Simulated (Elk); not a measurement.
# Core levels through a slab: Al (100), 3 layers

The slab, cut from the fcc crystal, was relaxed on PAW files and then solved with all electrons (bulk row: 12×12×9 mesh):

```
Al
1.0
     2.85749    0.00000    0.00000
     0.00000    2.85749    0.00000
     0.00000    0.00000   17.04110
Al
3
Direct
  0.00000 0.00000 0.37736
  0.50000 0.50000 0.50000
  0.00000 0.00000 0.62264
```

Computed with Elk 11.2.3 (with local patches); functional PBE, scalar-relativistic. Settings: a Γ-centred 12×12×1 k mesh, Fermi–Dirac smearing of 0.08 eV, R·Kmax = 7, lmax = 8, sphere radii Al 2.20 bohr, no spin polarisation. Methods: all-electron APW+lo with Dirac cores.

Elk's basis wasn't converged run by run.

Kohn–Sham Al 2p3/2 levels count as depth below the Fermi level.

| atom | height (Å) | level (eV) | sphere charge (e) |
| --- | --- | --- | --- |
| Al1 | 0.00 | 64.77 | 11.139 |
| Al2 | 2.09 | 64.80 | 11.192 |
| bulk | – | 64.74 | 11.215 |

**Question.** What work function follows from the Coulomb potential in the vacuum?

**Answer.** 4.61 eV.

**Question.** With a whole 2p3/2 hole on the outer or on the middle atom of every cell, what is the shift of the outer atom?

**Answer.** -0.07 eV (total-energy difference; 73.47 against 73.54 eV), where the ground-state levels alone give -0.02 eV. The difference, -0.05 eV, is the final state's part, for a whole layer of holes, and lies within the error of the set-up. The hole is shared by both spins, which puts the absolute values above those of a spin-polarised hole, and the one-sided hole has no dipole correction.

Cost: 4 timed runs behind this (inputs of 2 to 3 atoms) took 8.3 to 62 s of wall time each, on 2 threads of Arm Neoverse V1. Launch command: `OMP_NUM_THREADS=2 elk`. The hosts were shared with other jobs.
